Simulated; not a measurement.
Level of theory: DFT PBE, scalar-relativistic, plane waves, PAW. Settings: cutoff 420 eV, Γ-centred meshes spaced at most about 0.3 Å⁻¹ (2π included), Gaussian smearing. No spin polarisation.

Each guess is relaxed in cell and atoms at zero pressure, on a coarse mesh first where it starts far from rest and then on a converged one. The steps can't lower the symmetry of the start, but it can rise. Energies are static (0 K, no zero-point motion).

Two unrelaxed guesses for ZnCdS2:

A.

```cif
data_structure
_symmetry_space_group_name_H-M 'P-3m1'
_symmetry_Int_Tables_number 164
_cell_length_a 4.0970
_cell_length_b 4.0970
_cell_length_c 5.1966
_cell_angle_alpha 90.000
_cell_angle_beta 90.000
_cell_angle_gamma 120.000
_cell_volume 75.54
loop_
_atom_site_label
_atom_site_type_symbol
_atom_site_symmetry_multiplicity
_atom_site_Wyckoff_symbol
_atom_site_fract_x
_atom_site_fract_y
_atom_site_fract_z
_atom_site_occupancy
Zn1 Zn 1 b 0.00000 0.00000 0.50000 1
Cd1 Cd 1 a 0.00000 0.00000 0.00000 1
S1 S 2 d 0.33333 0.66667 0.27030 1
```

B.

```cif
data_structure
_symmetry_space_group_name_H-M 'R3m:H'
_symmetry_Int_Tables_number 160
_cell_length_a 3.9305
_cell_length_b 3.9305
_cell_length_c 19.2555
_cell_angle_alpha 90.000
_cell_angle_beta 90.000
_cell_angle_gamma 120.000
_cell_volume 257.62
loop_
_atom_site_label
_atom_site_type_symbol
_atom_site_symmetry_multiplicity
_atom_site_Wyckoff_symbol
_atom_site_fract_x
_atom_site_fract_y
_atom_site_fract_z
_atom_site_occupancy
Zn1 Zn 3 a 0.33333 0.66667 0.16667 1
Cd1 Cd 3 a 0.00000 0.00000 0.00000 1
S1 S 3 a 0.66667 0.33333 0.20833 1
S2 S 3 a 0.33333 0.66667 0.04167 1
```

Task: Which guess leads to the lower structure, and by how much?

Result: B ends lower, by 242 meV/atom. A: P-3m1 at 18.9 Å³/atom → P-3m1 at 18.9 Å³/atom; B: R3m at 21.5 Å³/atom → R3m at 23.0 Å³/atom. Counting S atoms around Cd and Zn (those within 1.25 times the shortest such distance or 1.15 times the sum of covalent radii, 1.27 where that leaves under three), the end of A has Zn 6, Cd 6 and the end of B has Zn 4, Cd 4. End of A. Conventional cell: a = 3.740 Å, c = 6.236 Å. Zn is surrounded by 6 S at 2.59 Å and 2 Cd at 3.12 Å; around Cd lie 6 S at 2.75 Å and 2 Zn at 3.12 Å; S is surrounded by 3 Zn at 2.59 Å and 3 Cd at 2.75 Å. End of B. Conventional cell: a = 4.008 Å, c = 19.841 Å. Zn has 4 S at 2.35–2.42 Å; Cd has 4 S at 2.52–2.55 Å; S on its first site has 3 Zn at 2.42 Å and 1 Cd at 2.55 Å; 1 more site not described.

Ends held by symmetry can be saddle points. Neither end is the lowest form computed: that has Zn and Cd ordered on wurtzite sites, space group Pna2_1 (No. 33) and lies 25 meV/atom below the better end. Some structure types and database cells were kept out of the candidates from the start, so a known form may be missing.
